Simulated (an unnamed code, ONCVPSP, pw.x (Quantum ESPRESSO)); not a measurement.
# From atom to crystal: ONCV potential for N (Z = 7)

| Item | Value |
| --- | --- |
| Element | N |
| Generator | ONCVPSP 4.0.1.1 (patched build) |
| Type | optimised norm-conserving Vanderbilt (ONCV) |
| Functional | LDA (Perdew-Wang 92) |
| Relativity | scalar-relativistic |
| Frozen core | [He] |
| Valence charge | 5 |
| Reference configuration | 2s2 2p2.75 (charge +0.25) |
| Partial waves | 2s: rc 1.15 bohr, ncon 3, nbas 7, qcut 7.3 1/bohr, local; 2p: rc 2.10 bohr, ncon 3, nbas 8, qcut 8 1/bohr, 2 projectors, debl 0.9 Ha; d scattering state at 0.17 Ha: rc 1.65 bohr, ncon 4, nbas 7, qcut 5.8 1/bohr, 2 projectors, debl 3.2 Ha |
| Local potential | the s channel |
| Core correction | Teter function, fcfact 1.75, rcfact 1.4 |

Atomic tests: cutoffs needed: 21 Ha and 27 Ha (the cutoffs (Ha) at which the residual kinetic energy of the hardest occupied pseudo-wave falls to 1 and 0.1 mHa per electron); ghost test: no bound ghost flagged; no localised positive-energy state flagged; largest excitation error: +408 meV (all-electron minus pseudo) for 2s2 2p1, out of 4 test configurations.

Crystal test: bcc N in pw.x 7.5, no spin, 18³ k-points, Fermi–Dirac smearing 0.01 Ry, cutoffs 65/260 Ry. The reference is all-electron LAPW (unnamed code) with the same functional, mesh and smearing; V0 and B0 come from Birch–Murnaghan fits to the pressures at five volumes. Errors are pseudo minus all-electron; Δ is the rms difference of the E(V) curves that follow from these fits, minima aligned, over ±6 % about the mean V0. Mesh and smearing are coarse, so the numbers serve the comparison and aren't converged zero-temperature values; the lattice is a test structure that the element need not adopt. Spin polarisation is left out.

| V (Å³/atom) | P all-electron (GPa) | P pseudo (GPa) |
| --- | --- | --- |
| 6.367 | 12.97 | 11.05 |
| 6.534 | 6.03 | 4.35 |
| 6.702 | -0.11 | -1.57 |
| 6.870 | -5.52 | -6.80 |
| 7.037 | -10.30 | -11.42 |

All-electron: a0 = 2.375 Å (V0 = 6.70 Å³/atom), B0 = 230.7 GPa.

Pseudopotential: mean pressure error (GPa): -1.49; a0 (Å): 2.370; a0 error (%): -0.22; B0 error (%): -1.0; Δ (meV/atom): 2.2. The largest radius (2.10 bohr) exceeds half the bond length (1.94 bohr), so the spheres overlap, which is one possible source of error among others.

**Question.** At the middle volume, how do free energy and pressure move when the wave cutoff is lowered (ecutrho kept at four times it)?

**Answer.**

```tsv
cutoff (Ry)	shift of F (meV/atom)	shift of P (GPa)
29	+802.0	-69.91
39	+109.5	-14.74
52	+3.7	-1.04
```

Input at the middle volume:

```
&control
  calculation='scf', prefix='x', pseudo_dir='./', outdir='./tmp', tstress=.true., disk_io='low'
/
&system
  ibrav=0, nat=1, ntyp=1, ecutwfc=65, ecutrho=260, nbnd=9,
  occupations='smearing', smearing='fd', degauss=0.01
/
&electrons
  conv_thr=1e-09, mixing_beta=0.4, electron_maxstep=70
/
ATOMIC_SPECIES
N 1.0 N.UPF
CELL_PARAMETERS angstrom
  -1.18772203 1.18772203 1.18772203
  1.18772203 -1.18772203 1.18772203
  1.18772203 1.18772203 -1.18772203
ATOMIC_POSITIONS crystal
N 0.0000 0.0000 0.0000
K_POINTS automatic
18 18 18 0 0 0
```

```bash
pw.x < N.scf.in > N.scf.out
```

Lines of the output:

```
Message from routine setup:
     using ibrav=0 with symmetry is DISCOURAGED, use correct ibrav instead
     lattice parameter (alat)  =       3.8875  a.u.
     unit-cell volume          =      45.2273 (a.u.)^3
     number of electrons       =         5.00
     number of Kohn-Sham states=            9
     kinetic-energy cutoff     =      65.0000  Ry
     charge density cutoff     =     260.0000  Ry
     scf convergence threshold =      1.0E-09
     Exchange-correlation= SLA  PW   NOGX NOGC
     number of k points=   195  Fermi-Dirac smearing, width (Ry)=  0.0100
     iteration #  1     ecut=    65.00 Ry     beta= 0.40
     total energy              =     -19.63856135 Ry
     estimated scf accuracy    <       0.00875500 Ry
     iteration #  2     ecut=    65.00 Ry     beta= 0.40
     total energy              =     -19.63801380 Ry
     estimated scf accuracy    <       0.00165762 Ry
     iteration #  3     ecut=    65.00 Ry     beta= 0.40
     total energy              =     -19.63824879 Ry
     estimated scf accuracy    <       0.00000804 Ry
     iteration #  4     ecut=    65.00 Ry     beta= 0.40
     total energy              =     -19.63824946 Ry
     estimated scf accuracy    <       0.00000008 Ry
     iteration #  5     ecut=    65.00 Ry     beta= 0.40
     total energy              =     -19.63824948 Ry
     estimated scf accuracy    <          2.6E-09 Ry
     iteration #  6     ecut=    65.00 Ry     beta= 0.40
     the Fermi energy is    10.0189 ev
!    total energy              =     -19.63824948 Ry
     estimated scf accuracy    <          4.3E-11 Ry
     smearing contrib. (-TS)   =      -0.00224684 Ry
     The total energy is F=E-TS. E is the sum of the following terms:
     one-electron contribution =       4.18154955 Ry
     hartree contribution      =       1.38292991 Ry
     xc contribution           =      -4.93269891 Ry
     ewald contribution        =     -20.26778318 Ry
     convergence has been achieved in   6 iterations
          total   stress  (Ry/bohr**3)                   (kbar)     P=      -15.66
```

The run at the middle volume (195 k-points, 6 iterations) took about 7.4 s on one core of a shared host (Neoverse-N1, 64 threads, 124 GiB, load 51).
